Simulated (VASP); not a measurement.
Input of a VASP 6.6.1 run:

File INCAR:

```
PREC     = Accurate       # precision mode
ENCUT    = 520            # plane-wave cutoff, eV
EDIFF    = 1E-6           # SCF threshold, eV
ISMEAR   = 1              # smearing method
SIGMA    = 0.1            # smearing width, eV
LREAL    = False          # projectors in reciprocal space
LASPH    = True           # aspherical terms in the spheres
NELM     = 80             # most SCF steps
ALGO     = Normal         # electronic algorithm
ISIF     = 2              # what is computed and relaxed
LWAVE    = False          # write WAVECAR
LCHARG   = True           # write CHGCAR
LDIPOL   = True         
IDIPOL   = 3            
DIPOL    = 0.5 0.5 0.500
GGA      = PE             # functional
IVDW     = 12             # dispersion correction
LVHAR    = True         
LVACPOTAV= True         
KPAR     = 2
```

File KPOINTS:

```
Automatic mesh
0
Gamma
  10 10 1
```

POSCAR

```
Si8H                                    
1.0
    3.8668983000      0.0000000000      0.0000000000
   -1.9334491000      3.3488322000      0.0000000000
    0.0000000000      0.0000000000     30.4797357100
  Si              H             
     8     1
Direct
     0.0000000000000000    0.0000000000000000    0.3576167189374000
     0.6666669999999968    0.3333330000000032    0.3825777968816091
     0.6666669999999968    0.3333330000000032    0.4601685761205288
     0.3333330000000032    0.6666669999999968    0.4860594036192795
     0.3333330000000032    0.6666669999999968    0.5639614832920321
     0.0000000000000000    0.0000000000000000    0.5893795568590001
     0.0000000000000000    0.0000000000000000    0.6676792240403648
     0.6666669999999968    0.3333330000000032    0.6882087272074483
     1.0000000000000000    0.0000000000000000    0.3082724530423439
```

Potentials or basis: VASP PAW PBE potentials, release 64 (Si, H).

Launch:

```console
$ cat potpaw_PBE.64/Si/POTCAR potpaw_PBE.64/H/POTCAR > POTCAR
$ mpirun -np 2 vasp_std > vasp.out
```

Problem. Predict the dispersion energy per atom.

Solution. -0.245 eV.

Problem. Predict the work function of the upper face.

Solution. 4.60 eV.

Problem. What does it give for the band gap on the k mesh?

Solution. None (metal or under the smearing width).

Problem. What does it give for the work function of the lower face?

Solution. 4.38 eV.

Problem. Estimate the largest force.

Solution. 0.094 eV/Å.

Forces in eV/Å, atoms in the order of the input:
```
Si   0.000  0.000  0.080
Si   0.000  0.000  0.070
Si   0.000  0.000  0.016
Si   0.000  0.000  0.001
Si   0.000  0.000  0.006
Si   0.000  0.000 -0.012
Si   0.000  0.000 -0.077
Si   0.000  0.000 -0.094
H    0.000  0.000  0.011
```

The VASP run behind this took 1.7 min of wall time on 2 MPI ranks of Intel Xeon Platinum 8488C (Sapphire Rapids). The host was shared with other jobs, which can slow a run.
